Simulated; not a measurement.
# LaHg: the change of energy above zero pressure cell and pressure with volume per atom

Plane-wave density functional theory, PAW datasets, Gaussian smearing 0.05 eV: one cell with all forces under 0.002 eV/angstrom; stress (xx yy zz yz xz xy) and pressure positive in compression; spin moments; energy counted from the lowest of this functional's runs near zero pressure. The results are calculated, by an electronic-structure code.

Cell of the first row (space group Pm-3m, No. 221):
```
cell vectors (Å)
   3.8283     0.0000     0.0000
   0.0000     3.8283     0.0000
   0.0000     0.0000     3.8283
atoms (fractions of the cell vectors)
La  0.00000  0.00000  0.00000
Hg  0.50000  0.50000  0.50000
```

Settings of every row: functional RPBE; exact exchange fraction 0; fraction rule fixed; exchange screening 0 Å⁻¹; dispersion D4; spin treatment none; moment partition spheres; spin axis none; wave cutoff 420 eV; k mesh 8x8x8; SCF start atoms; lower state search light; symmetry use detected.

Atom first moment, atom hubbard u: 0 on all atoms.

Limits: no spin-orbit coupling, which matters for these elements.

```
row  volume per atom (Å³)  energy above zero pressure cell (meV per atom)  pressure (GPa)  dispersion energy (meV per atom)
  1                28.054                                               ?               ?                                 ?
  2                28.245                                            5.63            1.91                            -659.9
  3                28.605                                             2.2            1.17                            -651.8
  4                28.639                                            1.96             1.1                            -651.1
  5                29.223                                               0           -0.01                            -638.4
  6                29.808                                            1.86           -1.01                            -626.2
  7                30.392                                            7.18           -1.91                            -614.5
```

Question: what energy above zero pressure cell and pressure should row 1 give?

Worked fit of energy above zero pressure cell. Take u = (V_r/V)^(2/3) − 1 with V_r = 28.931 Å³ an atom, which is twice the finite (Eulerian) strain; such expansions in the strain, on which the Birch-Murnaghan equation of state is built, carry the rest volume and the bulk modulus. The shown rows have u = 0.01613, 0.00758, 0.00679, -0.00667, -0.01971, -0.03231. Least squares give energy above zero pressure cell = 0.48 + 144.38 × u + 10857.1 × u² − 902 × u³ meV per atom; a parabola predicts inner rows, each left out in turn, worse (root mean square 0.0043 against 0.0022 meV per atom). All shown rows lie on it to the printed digit. Its lowest point lies at u = -0.0066, or V = 29.22 Å³ an atom, and the curvature there gives the bulk modulus at fixed shape and fractions, B = (4/9)(1 + u)² E″(u)/V = 52.3 GPa. The withheld row has u = 0.02073, so the fit gives 0.48 + 144.38 × (0.02073) + 10857.1 × (0.02073)² − 902 × (0.02073)³ = 8.13 meV per atom.

The calculation gave 8.14 meV per atom. The fit lies 0.01 meV per atom (0.12 % of the column's range) below it, one unit of the last digit. This row lies beyond the range of the fit.

Worked fit of pressure. Take u = (V_r/V)^(2/3) − 1 with V_r = 28.931 Å³ an atom, which is twice the finite (Eulerian) strain; such expansions in the strain, on which the Birch-Murnaghan equation of state is built, carry the rest volume and the bulk modulus. The shown rows have u = 0.01613, 0.00758, 0.00679, -0.00667, -0.01971, -0.03231. Least squares give pressure = 0.531 + 82.26 × u + 206.8 × u² GPa; a straight line predicts inner rows, each left out in turn, worse (root mean square 0.046 against 0.0029 GPa). All shown rows lie on it to the printed digit. The pressure vanishes at u = -0.0066, or V = 29.22 Å³ an atom, and there the bulk modulus at fixed shape and fractions is B = −V dP/dV = (2/3)(1 + u) dP/du = 52.7 GPa. The withheld row has u = 0.02073, so the fit gives 0.531 + 82.26 × (0.02073) + 206.8 × (0.02073)² = 2.33 GPa.

The calculation gave 2.33 GPa. The fit meets it to the printed digit. This row lies beyond the range of the fit.

The other values of row 1: dispersion energy -664.3 meV per atom.

Run times: 7 timed runs behind this (inputs of 2 atoms) needed 0.86 to 0.94 s of wall time each (median 0.88 s), on 4 threads of Arm Neoverse V1. Launch command: `dft run input.yaml --threads 4 --pin off --max-ram 6144MiB --backend cpu --events-out ev --progress --plain --runs-dir out`. The hosts were shared, so the times are rough. The program was a development build.
